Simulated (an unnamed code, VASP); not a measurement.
One calculation of AlP, two programs

INCAR

```
PREC     = Accurate       # precision mode
ENCUT    = 520            # plane-wave cutoff, eV
EDIFF    = 1E-6           # SCF threshold, eV
ISMEAR   = 0              # smearing method
SIGMA    = 0.05           # smearing width, eV
LREAL    = F              # projectors in reciprocal space
LASPH    = T              # aspherical terms in the spheres
NELM     = 60             # most SCF steps
ALGO     = Fast           # electronic algorithm
ISIF     = 2              # what is computed and relaxed
LWAVE    = F              # write WAVECAR
LCHARG   = T              # write CHGCAR
LDIPOL   = T            
IDIPOL   = 3            
DIPOL    = 0.5 0.5 0.257
GGA      = PE             # functional
IVDW     = 12             # dispersion correction
LELF     = T              # ELF
LVHAR    = T            
LVACPOTAV= T            
NBANDS   = 11             # bands
```

KPOINTS

```
regular mesh
0
Gamma
  9 9 1
```

File POSCAR:

```
AlP
1.0
    3.9268568308      0.0000000000      0.0000000000
   -1.9634284154      3.4007577725      0.0000000000
    0.0000000000      0.0000000000     17.5035491357
Al P
1 1
Direct
    0.3333333333      0.6666666667      0.2570907172
    0.6666666667      0.3333333333      0.2571921005
```

Input for the unnamed code:

```yaml
crystal:
  lattice:
    - [3.9268568308, 0.0, 0.0]
    - [-1.9634284154, 3.4007577725, 0.0]
    - [0.0, 0.0, 17.5035491357]
  atoms:
    - { symbol: Al, position: [0.3333333333, 0.6666666667, 0.2570907172] }
    - { symbol: P, position: [0.6666666667, 0.3333333333, 0.2571921005] }
basis:
  ecutwfc: 420
kpoints:
  mp_grid: { grid: [9, 9, 1] }
hamiltonian:
  xc: pbe
  dispersion: d3bj
scf:
  occupations: { method: gaussian, width: 0.05 }
output:
  forces: true
  eigenvalues: true
efield:
  axis: 3
  dipole_correction: true
  ramp_width: 0.04
```

Alike in both runs: task single point; functional PBE; dispersion D3(BJ); k mesh 9 × 9 × 1; occupations gaussian, width 0.05 eV; no spin polarisation.

|  | VASP | unnamed code |
| --- | --- | --- |
| version | VASP 6.6.1 | unnamed code |
| potentials or method | VASP PAW PBE potentials, release 64 (Al, P) | scalar-relativistic, plane waves, PAW |
| plane-wave cutoff (eV) | 520 | 420 |
| valence electrons in the cell | 8 | 8 |

```tsv
	VASP	unnamed code	unnamed code less VASP
gap on the k mesh at the Fermi level (eV)	2.39	2.39	-0.006
least direct gap on the mesh (eV)	2.67	2.67	0.000
```

Time and hardware:

- unnamed code: 2.6 s of wall time on 1 thread of an Arm Neoverse V2, started by `dft run input.yaml --threads 1 --pin off --max-ram 3072MiB --backend cpu --events-out ev --progress --plain --runs-dir out`.

Each run was timed once on a host shared with other jobs, which can slow it. A run may also have computed things that aren't shown. The unnamed code was a development build.
